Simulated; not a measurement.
Computed with DFT PBE, scalar-relativistic, plane waves, PAW. Settings: cutoff 420 eV, Γ-centred meshes spaced at most about 0.3 Å⁻¹, and about 0.25 Å⁻¹ or finer for metals (2π included), Gaussian smearing. No spin polarisation in the final relaxations.

All energies are static (0 K, no zero-point motion).

Two forms of ZnCd2Te3 were relaxed alike.

A.

```
Zn Cd Te
1.0
    -2.13135    2.13135    8.99867
     2.13135   -2.13135    8.99867
     2.13135    2.13135   -8.99867
Zn Cd Te
1 2 3
Direct
  0.00000 0.00000 0.00000
  0.66752 0.66752 0.00000
  0.33248 0.33248 0.00000
  0.83892 0.83892 0.00000
  0.50000 0.50000 0.00000
  0.16108 0.16108 0.00000
```

B.

```
Zn Cd Te
1.0
     4.57135    0.00000    0.00000
    -2.28567    3.95890    0.00000
     0.00000    0.00000   11.25749
Zn Cd Te
1 2 3
Direct
  0.00000 0.00000 0.99916
  0.33333 0.66667 0.67455
  0.66667 0.33333 0.32877
  0.33333 0.66667 0.92849
  0.66667 0.33333 0.58204
  0.00000 0.00000 0.23698
```

Question: Which would you expect to be lower, and how large is the difference?

Answer: B is lower, by 223 meV/atom. A has Zn and Cd ordered on rock salt sites, space group I4/mmm (No. 139), 27.3 Å³/atom and no gap on its mesh; B has Zn and Cd ordered on zinc blende sites, space group P3m1 (No. 156), 34.0 Å³/atom and a gap of 0.58 eV. Counting Te atoms around Cd and Zn (those within 1.25 times the shortest such distance or 1.15 times the sum of covalent radii), A has Zn 6, Cd 6 and B has Zn 4, Cd 4. The lower one is the more open, so pressure narrows the difference. Both come from invented guesses. A third cell relaxed alike, in I-4m2, lies 6 meV/atom below the lower of the two.

Spin–orbit coupling, which can matter for Te, is left out. Kohn–Sham gaps at this level usually fall short of measured ones. The missing spin–orbit coupling can work the other way here. Cells relaxed within their symmetry can be saddle points.

Time and hardware: 3 of the runs behind this (PBE cell relaxation; inputs of 6 atoms) took 7.2 to 19 min of wall time each, on one thread of Intel Xeon at 2.5 GHz (Skylake/Cascade Lake). Launch command: `dft run input.yaml --threads 1 --pin off --max-ram 2560MiB --backend cpu --events-out ev --progress --plain --runs-dir out`. The hosts were shared with other jobs. The program was a development build.
